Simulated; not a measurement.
## Relaxing RbOs3

Theory: DFT PBE, scalar-relativistic, plane waves, PAW.

The start puts RbOs3 on the ReO3 structure type (Pm-3m, No. 221), with Rb in place of Re, Os in place of O, at a guessed volume.

The final relaxation ran on this input, with the default PAW datasets:

```yaml
crystal:
  lattice:
    - [4.6768005871, 0.0, 0.0]
    - [0.0, 4.6768005871, 0.0]
    - [0.0, 0.0, 4.6768005871]
  atoms:
    - { symbol: Rb, position: [0.0, 0.0, 0.0] }
    - { symbol: Os, position: [0.5, 0.0, 0.0] }
    - { symbol: Os, position: [0.0, 0.5, 0.0] }
    - { symbol: Os, position: [0.0, 0.0, 0.5] }
basis:
  ecutwfc: 420
kpoints:
  mp_grid: { grid: [10, 10, 10] }
hamiltonian:
  xc: pbe
scf:
  occupations: { method: gaussian, width: 0.1 }
output:
  forces: true
  stress: true
  eigenvalues: true
relax:
  adjacent_minimum: "off"
  f_tol: 0.01
  max_steps: 80
  cell: { stress_tol: 0.05 }
```

Launched as:

```bash
dft run input.yaml --threads 1 --pin off --max-ram 2560MiB --backend cpu --events-out ev --progress --plain --runs-dir out
```

The run took 60 s on 1 thread of Arm Neoverse V1 (shared host), peak memory 0.44 GiB.

End of the output:

```
SCF converged after 7 iterations
Free energy (F): -37398.941355 eV
Harris-Foulkes:  -37398.941355 eV  (|F-HF|=2.91e-11)
Internal energy: -37398.877405 eV  (E = F + TS)
E sigma→0 (E₀):  -37398.909380 eV
Entropy (-TS):   -0.063949 eV (-15.987 meV/atom)
Fermi energy:    9.989158 eV
--- Per-component energies (eV) ---
  E_band       = -927.014031
  E_kinetic    = 1897.531723
  E_local      = -6167.193495  (includes V_loc(G=0)·N_el)
  E_nonlocal   = 164.244084
  E_hartree    = 2412.240521
  E_xc         = -923.943927
  E_vxc        = -979.913690  (∫ρ·V_xc dr)
  E_paw        = -29654.248053  (= ΣΔE_a)
  E_vpaw       = -666.163773  (= ΣTr[D̂ρ^β])
  E_aug_tail   = -0.000195  (compensation charges beyond the density's cutoff)
  E_ewald      = -5127.508063
  E_smearing   = -0.063949  (= −TS)
  E_closure    =  0.000000  (closes the sum)
  Σ components = -37398.941355   (vs F -37398.941355, Δ=0.00e0)
--- Forces (eV/Å), atoms counted from 1 ---
  atom   1  Rb     0.00000000     0.00000000     0.00000000
  atom   2  Os     0.00000000     0.00000000     0.00000000
  atom   3  Os     0.00000000     0.00000000     0.00000000
  atom   4  Os     0.00000000     0.00000000     0.00000000
  max |Σ_I F_I| component: 1.94e-29 eV/Å
--- Stress (GPa, compression-positive) ---
       -0.005588       0.000000       0.000000
        0.000000      -0.005588       0.000000
        0.000000       0.000000      -0.005588
  P = ⅓ Tr σ = -0.0056 GPa (-0.056 kbar)
--- Relaxed structure (4 steps of the walk, 4 accepted, 1 SCFs on fresh bases) ---
  F+E_penalty+E_count = -37398.94135468 eV   max|allowed force component| = 1.198e-29 eV/Å   (the final SCF, on the basis selected at the relaxed cell)
  cell:  # Å, volume = 107.5230 Å³
    - [4.755181, 0.000000, 0.000000]
    - [0.000000, 4.755181, 0.000000]
    - [0.000000, 0.000000, 4.755181]
  atoms:
    - { symbol: Rb, position: [0.000000, 0.000000, 0.000000] }
    - { symbol: Os, position: [0.5, 0.000000, 0.000000] }
    - { symbol: Os, position: [0.000000, 0.5, 0.000000] }
    - { symbol: Os, position: [0.000000, 0.000000, 0.5] }
```

Total energies depend on the potentials used, so only differences within one code and one set of settings carry meaning.

The result has space group Pm-3m (No. 221). Rb has 6 Os at 2.38 Å; Os is coordinated by 2 Rb at 2.38 Å.

Against the elements it lies at 5.52 eV/atom. Formation energies are uncorrected and refer to the elements' standard structures at the same level.

The k mesh leaves about 4 meV/atom of noise in metals. Spin–orbit coupling is left out.

A structure relaxed within its symmetry needn't be a true minimum.